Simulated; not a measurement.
# How far is this ZrCl from the hull?

All numbers below come from an electronic-structure code, DFT PBE, scalar-relativistic, plane waves, PAW. Settings: cutoff 420 eV, Γ-centred meshes spaced at most about 0.3 Å⁻¹, and about 0.25 Å⁻¹ or finer for metals (2π included), Gaussian smearing. No spin polarisation.

The zero of energy is the elements' standard structures at the same level (Cl₂ as a molecule); no fitted shifts are applied.

Temperature and zero-point effects are left out. Weakly bound directions are ill-defined at this level, which has no dispersion term (R-3m at 25.6 Å³/atom), and this can change margins and order among such cells. In R-3m at 19.1 Å³/atom an odd number of electrons in the primitive cell allows no gap without spin; a larger cell or a magnetic state could open one. A magnetic state wasn't ruled out in cells without spin, among them R-3m at 19.1 Å³/atom.

The competitors are the elements and 4 reference phases of this chemical system (from databases or known types: ZrCl, ZrCl2, ZrCl3, ZrCl4), relaxed at the same level; other known phases may be missing.

The candidate was reached from: random cell.

Space group R-3m:H (No. 166). a = 3.192 Å, b = 3.192 Å, c = 13.008 Å, α = 90.00°, β = 90.00°, γ = 120.00°
| atom | site | symmetry | x | y | z |
| --- | --- | --- | --- | --- | --- |
| Zr | 3b | -3m | 0.6667 | 0.3333 | 0.8333 |
| Cl | 3a | -3m | 0.0000 | 0.0000 | 0.0000 |

Q: Is it stable, and against what?

A: Not the lowest form: another structure of the same formula lies lower. Its formation energy is -0.692 eV/atom. The lowest competing phase at this composition is this:

| phase | space group | source | share of atoms | ΔE_f (eV/atom) |
| --- | --- | --- | --- | --- |
| ZrCl | R-3m (No. 166) | COD | 1.0000 | -1.331 |

The candidate lies 0.64 eV/atom above this phase. The candidate matches no cell in the subsets of the Crystallography Open Database and the Materials Project at hand. The margin is far too high for a likely synthesis.
